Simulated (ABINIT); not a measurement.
# TeO (P6_3/mmc) in ABINIT: single point with PBEsol

Aim: the single point of TeO with PBEsol.

Program: ABINIT 10.8.3 (patched build). These are calculated values, not measurements. Logs are shortened: lines on timing, memory, paths and dates and some standing lists are left out, and cuts for length are marked. The log counts tension as positive stress, the text compression.

**1. The structure**

The structure is hexagonal, space group P6_3/mmc (No. 194). The conventional cell has a = 3.883 Å, b = 3.883 Å, c = 5.547 Å, α = 90.00°, β = 90.00°, γ = 120.00°. Te (site symmetry -3m) is surrounded by 6 O at 2.64 Å and 2 Te at 2.77 Å. Around O (site symmetry -6m2) lie 6 Te at 2.64 Å.

The cell was built by a generator and needn't be a form met in nature.

**2. Single point, PBEsol**

Input file run.abi:

```
pp_dirpath "./"
pseudos "Te.upf, O.upf"

acell 7.3370590608 7.3370590617 10.4815137646
rprim
     1.0000000000     0.0000000000     0.0000000000
    -0.4999999986     0.8660254046     0.0000000000
     0.0000000000     0.0000000000     1.0000000000
ntypat 2
znucl 52 8
natom 4
typat 1 1 2 2
xred
     0.0000000000     0.0000000000     0.0000000000
     0.0000000000     0.0000000000     0.5000000000
     0.3333333300     0.6666666700     0.2500000000
     0.6666666700     0.3333333300     0.7500000000

ecut 42.0

kptopt 1
ngkpt 6 6 4
nshiftk 1
shiftk 0.0 0.0 0.0

ixc -116133

nband 27
occopt 3
tsmear 0.05 eV

nstep 100
tolvrs 1.0e-10

iomode 3
prtwf 0
prtden 0
prteig 0
prtebands 0
```

Potentials or basis: PseudoDojo NC SR PBEsol v0.4.1 standard.

Launch:

```sh
> abinit run.abi > log 2>&1
```

run.abo:

```text
.Version 10.8.3 of ABINIT
 Symmetries : space group P6_3/m m c (#194); Bravais hP (primitive hexag.)
================================================================================
 Values of the parameters that define the memory need of the present run
     intxc =       0    ionmov =       0      iscf =       7    lmnmax =       6
     lnmax =       6     mgfft =      64  mpssoang =       3    mqgrid =    3058
     natom =       4  nloc_mem =       1    nspden =       1   nspinor =       1
    nsppol =       1      nsym =      24    n1xccc =    2501    ntypat =       2
    occopt =       3   xclevel =       2
       mpw =        6373          nfft =      129600          nkpt =          21
================================================================================
================================================================================

--------------------------------------------------------------------------------
------------- Echo of variables that govern the present computation ------------
--------------------------------------------------------------------------------
 -outvars: echo values of preprocessed input variables --------
            acell      7.3370590608E+00  7.3370590617E+00  1.0481513765E+01 Bohr
              amu      1.27600000E+02  1.59994000E+01
             ecut      4.20000000E+01 Hartree
              ixc     -116133
         kptrlatt        6    0    0      0    6    0      0    0    4
          kptrlen      4.19260551E+01
            natom           4
            nband          27
            ngfft          45      45      64
             nkpt          21
            nstep         100
             nsym          24
           ntypat           2
           occopt           3
           prtden           0
        prtebands           0
           prteig           0
            prtwf           0
            rprim      1.0000000000E+00  0.0000000000E+00  0.0000000000E+00
                      -4.9999999860E-01  8.6602540460E-01  0.0000000000E+00
                       0.0000000000E+00  0.0000000000E+00  1.0000000000E+00
          spgroup         194
           tolvrs      1.00000000E-10
           tsmear      1.83746611E-03 Hartree
            typat      1  1  2  2
           xangst      0.0000000000E+00  0.0000000000E+00  3.0789694218E-16
                       0.0000000000E+00  0.0000000000E+00  2.7732891081E+00
                       3.4650116251E-09  2.2416227252E+00  1.3866445541E+00
                       1.9413022254E+00  1.1208113626E+00  4.1599336622E+00
            xcart      0.0000000000E+00  0.0000000000E+00  5.8184089572E-16
                       0.0000000000E+00  0.0000000000E+00  5.2407568823E+00
                       6.5479229945E-09  4.2360530283E+00  2.6203784412E+00
                       3.6685295337E+00  2.1180265142E+00  7.8611353235E+00
             xred      0.0000000000E+00  0.0000000000E+00  5.5511151231E-17
                       0.0000000000E+00  0.0000000000E+00  5.0000000000E-01
                       3.3333333333E-01  6.6666666667E-01  2.5000000000E-01
                       6.6666666667E-01  3.3333333333E-01  7.5000000000E-01
            znucl       52.00000    8.00000

================================================================================

 chkinp: Checking input parameters for consistency.

================================================================================
== DATASET  1 ==================================================================

--- !DatasetInfo
iteration_state: {dtset: 1, }
dimensions: {natom: 4, nkpt: 21, mband: 27, nsppol: 1, nspinor: 1, nspden: 1, mpw: 6373, }
cutoff_energies: {ecut:  42.0, pawecutdg:  -1.0, }
electrons: {nelect:   4.40000000E+01, charge:   0.00000000E+00, occopt:   3.00000000E+00, tsmear:   1.83746611E-03, }
meta: {optdriver: 0, ionmov: 0, optcell: 0, iscf: 7, paral_kgb: 0, }
...

 Real(R)+Recip(G) space primitive vectors, cartesian coordinates (Bohr,Bohr^-1):
 R(1)=  7.3370591  0.0000000  0.0000000  G(1)=  0.1362944  0.0786896  0.0000000
 R(2)= -3.6685295  6.3540795  0.0000000  G(2)=  0.0000000  0.1573792  0.0000000
 R(3)=  0.0000000  0.0000000 10.4815138  G(3)=  0.0000000  0.0000000  0.0954061
 Unit cell volume ucvol=  4.8865086E+02 bohr^3
 Angles (23,13,12)=  9.00000000E+01  9.00000000E+01  1.20000000E+02 degrees

 getcut: wavevector=  0.0000  0.0000  0.0000  ngfft=  45  45  64
         ecut(hartree)=     42.000   => boxcut(ratio)=   2.05561

--- Pseudopotential description ------------------------------------------------
- pspini: atom type   1  psp file is ./Te.upf
12 -116133 2 -1 1294                          pspcod,pspxc,lmax,lloc,mmax
     nproj     2     2     2

- pspini: atom type   2  psp file is ./O.upf
12 -116133 2 -1 936                           pspcod,pspxc,lmax,lloc,mmax
     nproj     2     2     1

   3.78891891E+03                                ecore*ucvol(ha*bohr**3)
--------------------------------------------------------------------------------

================================================================================

--- !BeginCycle
iteration_state: {dtset: 1, }
solver: {iscf: 7, nstep: 100, nline: 4, wfoptalg: 0, }
tolerances: {tolvrs: 1.00E-10, }
...

     iter   Etot(hartree)      deltaE(h)  residm     vres2
 ETOT  1  -241.53310219625    -2.415E+02 3.932E-01 2.145E+03
 ETOT  2  -240.20489485419     1.328E+00 3.432E-02 9.261E+03
 ETOT  3  -242.09567635466    -1.891E+00 1.196E-02 1.161E+02
 ETOT  4  -242.11557901971    -1.990E-02 3.237E-04 2.047E+01
 ETOT  5  -242.11829872074    -2.720E-03 3.936E-05 1.299E+00
 ETOT  6  -242.11863644148    -3.377E-04 8.271E-06 3.667E-02
 ETOT  7  -242.11863936016    -2.919E-06 6.521E-06 6.468E-03
 ETOT  8  -242.11864094700    -1.587E-06 3.443E-06 6.480E-04
 ETOT  9  -242.11864106817    -1.212E-07 1.738E-06 2.012E-05
 ETOT 10  -242.11864107325    -5.077E-09 1.062E-06 8.072E-08
 ETOT 11  -242.11864107327    -1.393E-11 5.085E-07 2.587E-09
 ETOT 12  -242.11864107327    -6.025E-12 3.220E-07 7.076E-12

 At SCF step   12       vres2   =  7.08E-12 < tolvrs=  1.00E-10 =>converged.

 Cartesian components of stress tensor (hartree/bohr^3)
  sigma(1 1)=  1.92104397E-04  sigma(3 2)=  0.00000000E+00
  sigma(2 2)=  1.92104363E-04  sigma(3 1)=  0.00000000E+00
  sigma(3 3)= -2.62947544E-04  sigma(2 1)= -2.48248336E-11

--- !ResultsGS
iteration_state: {dtset: 1, }
comment   : Summary of ground state results
lattice_vectors:
- [  7.3370591,   0.0000000,   0.0000000, ]
- [ -3.6685295,   6.3540795,   0.0000000, ]
- [  0.0000000,   0.0000000,  10.4815138, ]
lattice_lengths: [   7.33706,    7.33706,   10.48151, ]
lattice_angles: [ 90.000,  90.000, 120.000, ] # degrees, (23, 13, 12)
lattice_volume:   4.8865086E+02
convergence: {deltae: -6.025E-12, res2:  7.076E-12, residm:  3.220E-07, diffor: null, }
etotal    :  -2.42118641E+02
entropy   :   0.00000000E+00
fermie    :   2.18374264E-01
cartesian_stress_tensor: # hartree/bohr^3
- [  1.92104397E-04,  -2.48248336E-11,   0.00000000E+00, ]
- [ -2.48248336E-11,   1.92104363E-04,   0.00000000E+00, ]
- [  0.00000000E+00,   0.00000000E+00,  -2.62947544E-04, ]
pressure_GPa:  -1.1892E+00
xred      :
- [  0.0000E+00,   0.0000E+00,   5.5511E-17, Te]
- [  0.0000E+00,   0.0000E+00,   5.0000E-01, Te]
- [  3.3333E-01,   6.6667E-01,   2.5000E-01,  O]
- [  6.6667E-01,   3.3333E-01,   7.5000E-01,  O]
cartesian_forces: # hartree/bohr
- [ -1.87900130E-26,   2.90448522E-35,  -0.00000000E+00, ]
- [ -1.87900130E-26,   2.90448522E-35,  -0.00000000E+00, ]
- [  1.87900130E-26,  -2.90448522E-35,  -0.00000000E+00, ]
- [  1.87900130E-26,  -2.90448522E-35,  -0.00000000E+00, ]
force_length_stats: {min:   1.87900130E-26, max:   1.87900130E-26, mean:   1.87900130E-26, }
...

 Integrated electronic density in atomic spheres:
 ------------------------------------------------
 Atom  Sphere_radius  Integrated_density
    1        2.00000         11.86527442
    2        2.00000         11.86527442
    3        2.00000          5.83610489
    4        2.00000          5.83610489
================================================================================

 ----iterations are completed or convergence reached----

 Mean square residual over all n,k,spin=   56.811E-11; max=  32.204E-08
 reduced coordinates (array xred) for    4 atoms
       0.000000000000      0.000000000000      0.000000000000
       0.000000000000      0.000000000000      0.500000000000
       0.333333333333      0.666666666667      0.250000000000
       0.666666666667      0.333333333333      0.750000000000
 rms dE/dt=  1.2585E-25; max dE/dt=  1.3786E-25; dE/dt below (all hartree)
    1       0.000000000000      0.000000000000      0.000000000000
    2       0.000000000000      0.000000000000      0.000000000000
    3      -0.000000000000      0.000000000000      0.000000000000
    4      -0.000000000000      0.000000000000      0.000000000000

 cartesian coordinates (angstrom) at end:
    1      0.00000000000000     0.00000000000000     0.00000000000000
    2      0.00000000000000     0.00000000000000     2.77328910811478
    3      0.00000000346501     2.24162272524384     1.38664455405739
    4      1.94130222542787     1.12081136262192     4.15993366217218

 cartesian forces (hartree/bohr) at end:
    1     -0.00000000000000     0.00000000000000    -0.00000000000000
    2     -0.00000000000000     0.00000000000000    -0.00000000000000
    3      0.00000000000000    -0.00000000000000    -0.00000000000000
    4      0.00000000000000    -0.00000000000000    -0.00000000000000
 frms,max,avg= 1.0848419E-26 1.8790013E-26   0.000E+00  0.000E+00  0.000E+00 h/b

 cartesian forces (eV/Angstrom) at end:
    1     -0.00000000000000     0.00000000000000    -0.00000000000000
    2     -0.00000000000000     0.00000000000000    -0.00000000000000
    3      0.00000000000000    -0.00000000000000    -0.00000000000000
    4      0.00000000000000    -0.00000000000000    -0.00000000000000
 frms,max,avg= 5.5784814E-25 9.6622132E-25   0.000E+00  0.000E+00  0.000E+00 e/A
 length scales=  7.337059060800  7.337059061700 10.481513764600 bohr
              =  3.882604447391  3.882604447867  5.546578216230 angstroms
 Fermi (or HOMO) energy (hartree) =   0.21837   Average Vxc (hartree)=  -0.40634
 Eigenvalues (hartree) for nkpt=  21  k points:
 kpt#   1, nband= 27, wtk=  0.00694, kpt=  0.0000  0.0000  0.0000 (reduced coord)
  -1.19170   -1.18793   -1.18793   -1.18744   -1.18744   -1.18741   -1.18741   -1.18468
  -1.18468   -1.18189   -0.47411   -0.43861   -0.22743   -0.19019    0.00666    0.05732
   0.05732    0.08478    0.08478    0.10343    0.14935    0.22172    0.22172    0.25487
   0.25487    0.41156    0.42575
      occupation numbers for kpt#   1
   2.00000    2.00000    2.00000    2.00000    2.00000    2.00000    2.00000    2.00000
   2.00000    2.00000    2.00000    2.00000    2.00000    2.00000    2.00000    2.00000
   2.00000    2.00000    2.00000    2.00000    2.00000    0.27824    0.27824    0.00000
   0.00000    0.00000    0.00000
 prteigrs : prtvol=0 or 1, do not print more k-points.

--- !EnergyTerms
iteration_state     : {dtset: 1, }
comment             : Components of total free energy in Hartree
kinetic             :  1.35278989552800E+02
hartree             :  5.43583067540527E+01
xc                  : -5.68112886024738E+01
Ewald energy        : -1.52682997484784E+02
psp_core            :  7.75383650228694E+00
local_psp           : -1.65906106878718E+02
non_local_psp       : -6.41087008190448E+01
internal            : -2.42117960975880E+02
'-kT*entropy'       : -6.80097390859781E-04
total_energy        : -2.42118641073271E+02
total_energy_eV     : -6.58838385959682E+03
band_energy         : -2.50529075621600E+01
...

 Cartesian components of stress tensor (hartree/bohr^3)
  sigma(1 1)=  1.92104397E-04  sigma(3 2)=  0.00000000E+00
  sigma(2 2)=  1.92104363E-04  sigma(3 1)=  0.00000000E+00
  sigma(3 3)= -2.62947544E-04  sigma(2 1)= -2.48248336E-11

-Cartesian components of stress tensor (GPa)         [Pressure= -1.1892E+00 GPa]
- sigma(1 1)=  5.65190650E+00  sigma(3 2)=  0.00000000E+00
- sigma(2 2)=  5.65190549E+00  sigma(3 1)=  0.00000000E+00
- sigma(3 3)= -7.73618383E+00  sigma(2 1)= -7.30371820E-07

== END DATASET(S) ==============================================================
================================================================================

 -outvars: echo values of variables after computation  --------
            acell      7.3370590608E+00  7.3370590617E+00  1.0481513765E+01 Bohr
           etotal     -2.4211864107E+02
            fcart     -1.8790013040E-26  2.9044852194E-35 -0.0000000000E+00
                      -1.8790013040E-26  2.9044852194E-35 -0.0000000000E+00
                       1.8790013040E-26 -2.9044852194E-35 -0.0000000000E+00
                       1.8790013040E-26 -2.9044852194E-35 -0.0000000000E+00
            rprim      1.0000000000E+00  0.0000000000E+00  0.0000000000E+00
                      -4.9999999860E-01  8.6602540460E-01  0.0000000000E+00
                       0.0000000000E+00  0.0000000000E+00  1.0000000000E+00
           strten      1.9210439724E-04  1.9210436305E-04 -2.6294754381E-04
                       0.0000000000E+00  0.0000000000E+00 -2.4824833583E-11
           xangst      0.0000000000E+00  0.0000000000E+00  3.0789694218E-16
                       0.0000000000E+00  0.0000000000E+00  2.7732891081E+00
                       3.4650116251E-09  2.2416227252E+00  1.3866445541E+00
                       1.9413022254E+00  1.1208113626E+00  4.1599336622E+00
             xred      0.0000000000E+00  0.0000000000E+00  5.5511151231E-17
                       0.0000000000E+00  0.0000000000E+00  5.0000000000E-01
                       3.3333333333E-01  6.6666666667E-01  2.5000000000E-01
                       6.6666666667E-01  3.3333333333E-01  7.5000000000E-01
 Calculation completed.
```

Wall time 2.1 min (1 thread of Arm Neoverse V2, shared host); peak memory 0.14 GiB.

What came out:

* Free energy: -6588.3839 eV
* Pressure: -1.2 GPa
* Band gap on the k mesh: none (metal or under the smearing width)
* Valence electrons inside the program's atomic spheres: Te 11.87; O 5.84
